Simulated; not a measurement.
**TiS₂ (1T monolayer) under strain**

TiS₂ (1T monolayer), relaxed with r2SCAN in a PAW code. In-plane lattice: a = 3.425 Å, b = 3.425 Å, γ = 120.0°; thickness between the outer nuclei 2.80 Å. Ti has 6 S at 2.42 Å; S has 3 Ti at 2.42 Å.

The axes x, y and z are those of this cell:
```yaml
crystal:
  lattice:
    - [3.42550, 0.00000, 0.00000]
    - [-1.71275, 2.96657, 0.00000]
    - [0.00000, 0.00000, 30.11318]
  atoms:
    - { symbol: Ti, position: [0.00000, 0.00000, 0.29887] }
    - { symbol: S, position: [0.33333, 0.66667, 0.34540] }
    - { symbol: S, position: [0.66667, 0.33333, 0.25234] }
```
Two periodic directions, a and b.

Unstrained: r2SCAN gives an indirect gap of 0.349 eV, from Γ to M; the least direct gap is 0.646 eV at Γ. The HSE06 gap is indirect, 0.840 eV (Γ to M), below the direct gap of 1.202 eV at Γ. Meshes: r2SCAN 12×12×1, HSE06 6×6×1. Strains are changes of length per length. After each strain the atoms were relaxed again with r2SCAN in this cell and within any symmetry left, so distortions that break it or need a larger cell weren't tested; points keep the names that they have in the unstrained zone. Simulation only: spin-unpolarised, and no claim that this is the phase found in nature.

Changes of the least gap in eV (an overlap counts as a negative gap):
```json
{"strain": "uniaxial -4.0 % along x", "area change (%)": "-4.0", "space group": "–", "r2SCAN": "-0.453", "HSE06": "-0.522", "energy rise, r2SCAN (meV/atom)": "15.5"}
{"strain": "uniaxial -3.0 % along x", "area change (%)": "-3.0", "space group": "–", "r2SCAN": "-0.328", "HSE06": "-0.375", "energy rise, r2SCAN (meV/atom)": "8.7"}
{"strain": "uniaxial -2.0 % along x", "area change (%)": "-2.0", "space group": "–", "r2SCAN": "-0.211", "HSE06": "-0.239", "energy rise, r2SCAN (meV/atom)": "3.8"}
{"strain": "uniaxial -1.0 % along x", "area change (%)": "-1.0", "space group": "–", "r2SCAN": "-0.101", "HSE06": "-0.115", "energy rise, r2SCAN (meV/atom)": "0.9"}
{"strain": "uniaxial +1.0 % along x", "area change (%)": "+1.0", "space group": "–", "r2SCAN": "+0.022", "HSE06": "+0.028", "energy rise, r2SCAN (meV/atom)": "0.9"}
{"strain": "uniaxial +2.0 % along x", "area change (%)": "+2.0", "space group": "–", "r2SCAN": "+0.041", "HSE06": "+0.053", "energy rise, r2SCAN (meV/atom)": "3.6"}
{"strain": "uniaxial +3.0 % along x", "area change (%)": "+3.0", "space group": "–", "r2SCAN": "+0.064", "HSE06": "+0.080", "energy rise, r2SCAN (meV/atom)": "7.9"}
{"strain": "uniaxial +4.0 % along x", "area change (%)": "+4.0", "space group": "–", "r2SCAN": "+0.086", "HSE06": "+0.107", "energy rise, r2SCAN (meV/atom)": "13.8"}
```

Uniaxial -4.0 % along x, other directions held. r2SCAN: gap 0.35 before, none (overlap 0.10) after (eV); it has closed. HSE06: the gap goes from 0.840 to 0.318 eV (-0.522 eV); the M points, equivalent before, split by 81 meV, and the conduction bottom lies at those like (0, 1/2, 0). Stress change with r2SCAN, compression positive: xx +3.64, yy +0.68 N/m.

Uniaxial -3.0 % along x, other directions held. HSE06: the gap goes from 0.840 to 0.465 eV (-0.375 eV); the M points, equivalent before, split by 56 meV, and the conduction bottom lies at those like (0, 1/2, 0). Stress change with r2SCAN, compression positive: xx +2.76, yy +0.53 N/m.

Uniaxial -2.0 % along x, other directions held. HSE06: the gap goes from 0.840 to 0.601 eV (-0.239 eV); the M points, equivalent before, split by 34 meV, and the conduction bottom lies at those like (0, 1/2, 0). Stress change with r2SCAN, compression positive: xx +1.86, yy +0.36 N/m.

Uniaxial -1.0 % along x, other directions held. HSE06: the gap goes from 0.840 to 0.726 eV (-0.115 eV); with r2SCAN the top three valence levels at Γ, grouped 2+1 from the top over 1353 meV, become 1+1+1 over 1470 meV. Stress change with r2SCAN, compression positive: xx +0.91, yy +0.17 N/m.

Uniaxial +1.0 % along x, other directions held. HSE06: the gap goes from 0.840 to 0.868 eV (+0.028 eV); with r2SCAN the top three valence levels at Γ, grouped 2+1 from the top over 1353 meV, become 1+1+1 over 1306 meV. Stress change with r2SCAN, compression positive: xx -0.85, yy -0.16 N/m.

Uniaxial +2.0 % along x, other directions held. HSE06: the gap goes from 0.840 to 0.893 eV (+0.053 eV); with r2SCAN the top three valence levels at Γ, grouped 2+1 from the top over 1353 meV, become 1+1+1 over 1262 meV. Stress change with r2SCAN, compression positive: xx -1.65, yy -0.33 N/m.

Uniaxial +3.0 % along x, other directions held. HSE06: the gap goes from 0.840 to 0.921 eV (+0.080 eV); with r2SCAN the top three valence levels at Γ, grouped 2+1 from the top over 1353 meV, become 1+1+1 over 1216 meV. Stress change with r2SCAN, compression positive: xx -2.39, yy -0.48 N/m.

Uniaxial +4.0 % along x, other directions held. HSE06: the gap goes from 0.840 to 0.947 eV (+0.107 eV); with r2SCAN the top three valence levels at Γ, grouped 2+1 from the top over 1353 meV, become 1+1+1 over 1173 meV. Stress change with r2SCAN, compression positive: xx -3.10, yy -0.63 N/m.

Overlapping bands make a metal at that level, for which these meshes are coarse; small forces, stresses and energy differences are uncertain. A small overlap in a semilocal functional can be an artefact that a hybrid or GW lifts.

The meshes of the hybrids are coarse, so their gaps aren't converged to the digits shown.

For some runs the program warns that the potential is rough where the density is thin, which bears on the empty states there.

The splittings at Γ are without spin-orbit coupling, which regroups them where it is of like size.

Wall time of the runs with 3 atoms in the input: r2SCAN single point (9 runs), 8.6 to 18 s each on 2 threads; HSE06 single point (9 runs), 17 to 29 s each on one NVIDIA H100 GPU, with 2 threads. They ran on 2 threads of AMD EPYC 7R13 (Zen 3), plus one NVIDIA H100 GPU for 9 of the runs. This isn't a like-for-like benchmark. The hosts were shared with other jobs. The program was a development build.
